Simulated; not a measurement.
Computed with an electronic-structure code, DFT PBE, scalar-relativistic, plane waves, PAW. All cells share a 420 eV cutoff and Γ-centred k meshes spaced about 0.3 Å⁻¹ or finer (0.25 for metals, 2π included). Collinear spin in cells that started with moments and kept them past the coarse steps, no spin elsewhere.

All energies are static (0 K, no zero-point motion). All come from trial cells, and lower structures may exist.

**Question.** Which of these relaxed structures of La3RuN4 is the lowest in energy?
A.

```
CELL_PARAMETERS angstrom
5.34387 0.00000 0.00000
0.00000 5.34387 0.00000
0.00000 0.00000 5.34387
ATOMIC_POSITIONS crystal
La 0.00000 0.50000 0.50000
La 0.50000 0.50000 0.00000
La 0.50000 0.00000 0.50000
Ru 0.00000 0.00000 0.00000
N 0.21034 0.78966 0.78966
N 0.78966 0.78966 0.21034
N 0.78966 0.21034 0.78966
N 0.21034 0.21034 0.21034
```

B.

```
CELL_PARAMETERS angstrom
3.91077 0.00000 0.00000
0.00000 3.91077 0.00000
0.00000 0.00000 9.58546
ATOMIC_POSITIONS crystal
La 0.50000 0.50000 0.30846
La 0.00000 0.00000 0.00000
La 0.50000 0.50000 0.69154
Ru 0.00000 0.00000 0.50000
N 0.50000 0.00000 0.50852
N 0.00000 0.50000 0.49148
N 0.50000 0.00000 0.15057
N 0.00000 0.50000 0.84943
```

C.

```
CELL_PARAMETERS angstrom
4.06648 0.00000 0.00000
0.00000 4.06648 0.00000
0.00000 0.00000 10.55118
ATOMIC_POSITIONS crystal
La 0.00000 0.00000 0.54924
La 0.50000 0.50000 0.32535
La 0.50000 0.50000 0.96709
Ru 0.00000 0.00000 0.09108
N 0.50000 0.00000 0.09037
N 0.50000 0.00000 0.44325
N 0.00000 0.50000 0.09037
N 0.00000 0.50000 0.44325
```

**Answer.** B. It has space group P-4m2 (No. 115); the next, C, with space group P4mm (No. 99), lies 223 meV/atom higher. Largest moments: B 0.0 μB, C 0.0 μB, A 0.6 μB. Counting N atoms around La and Ru (those within 1.25 times the shortest such distance or 1.15 times the sum of covalent radii, 1.27 where that leaves under three; a slash parts the counts of unlike sites), the lowest has La 4/6, Ru 4 and the next has La 4, Ru 4.

Another magnetic order may lie lower. With atoms moved at random, P-4m2 came back. Without a clear test, and held by symmetry: P4mm and P-43m. Some types were kept out of the candidates beforehand, so the set may lack a known form.

Cost: 6 of the runs behind this (PBE cell relaxation; inputs of 8 atoms) needed 15 s to 6.5 min of wall time each (median 96 s), on one thread of AMD EPYC 9R45 (Zen 5). Launch command: `dft run input.yaml --threads 1 --pin off --max-ram 2560MiB --backend cpu --events-out ev --progress --plain --runs-dir out`. The hosts were shared, and the program was a development build.
